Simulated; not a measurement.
## TiAs, one cell by several methods

```yaml
crystal:
  lattice:
    - [3.19512, 0.00000, 0.00000]
    - [0.00000, 3.19512, 0.00000]
    - [0.00000, 0.00000, 3.19512]
  atoms:
    - { symbol: Ti, position: [0.00000, 0.00000, 0.00000] }
    - { symbol: As, position: [0.50000, 0.50000, 0.50000] }
```

Atoms are numbered in the order listed.

The structure comes from a relaxation in the same program, started in the CsCl type, and has space group Pm-3m. Whether it is a known phase or the ground state wasn't checked.

Spin polarisation is left out, and whether a magnetic state lies lower isn't shown here.

Methods: DFT, PBE, PAW with the program's default frozen-core files, scalar-relativistic; DFT, PBE, all-electron LAPW, scalar-relativistic.

For PAW: a Γ-centred 12×12×12 k mesh, Fermi–Dirac smearing of 0.03 eV, cutoff 420 eV, no spin polarisation. LAPW targets a basis error of 0.25 meV/atom. The runs share mesh, smearing and spin set-up. Plane-wave (PAW) pressures include the program's estimate of the Pulay term.

Stress and pressure are positive in compression.

Levels count from the Fermi level.

PAW results:

| quantity | PAW |
| --- | --- |
| pressure (GPa) | 0.01 |
| highest filled level at X (eV) | -0.477 |
| lowest empty level at X (eV) | 2.001 |
| highest filled level at Γ (eV) | -1.244 |
| lowest empty level at Γ (eV) | 0.771 |
| highest filled level at M (eV) | -1.259 |
| lowest empty level at M (eV) | 0.820 |

What does all-electron LAPW give for the same quantities?


```tsv
quantity	LAPW
pressure (GPa)	0.00
highest filled level at X (eV)	-0.476
lowest empty level at X (eV)	2.001
highest filled level at Γ (eV)	-1.244
lowest empty level at Γ (eV)	0.771
highest filled level at M (eV)	-1.260
lowest empty level at M (eV)	0.820
```

Cost: of two timed runs behind this (inputs of 2 atoms), the shorter took 26 s of wall time and the longer 47 s, on one thread of Arm Neoverse N1. Launch command: `dft run input.yaml --threads 1 --pin off --max-ram 2048MiB --backend cpu --events-out ev --progress --plain --runs-dir out`. The hosts were shared, so the times are rough. The program was a development build.
